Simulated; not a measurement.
Input and command of a plane-wave DFT calculation:

```yaml
crystal:
  lattice:
    - [3.7365933763, -3.787198777, 0.0]
    - [3.7365933763, 3.787198777, 0.0]
    - [0.0, 0.0, 3.6180582033]
  atoms:
    - { symbol: Rb, position: [0.0, 0.0, 0.0] }
    - { symbol: C, position: [0.75, 0.25, 0.0] }
    - { symbol: C, position: [0.25, 0.75, 0.0] }
    - { symbol: O, position: [0.226, 0.226, 0.5] }
    - { symbol: O, position: [0.774, 0.774, 0.5] }
basis:
  ecutwfc: 420
kpoints:
  mp_grid: { grid: [4, 4, 6] }
hamiltonian:
  xc: pbe
scf:
  occupations: { method: gaussian, width: 0.1 }
  lower_state_search: "off"
output:
  forces: true
  stress: true
  eigenvalues: true
```

```bash
dft run input.yaml --threads 1 --pin off --max-ram 2560MiB --backend cpu --events-out ev --progress --plain --runs-dir out
```

Processor: Oxide Virtual Turin-like Processor (Zen 5), 1 thread, on a host shared with other jobs.

**Question.** Estimate time, memory and problem size.

**Answer.** About 7.8 s on 1 thread of Oxide Virtual Turin-like Processor (Zen 5) (shared host), peak memory 0.38 GiB. It solves 20 bands at 28 k points (the mesh reduced by symmetry) with about 1965 plane waves, in 11 SCF iterations.
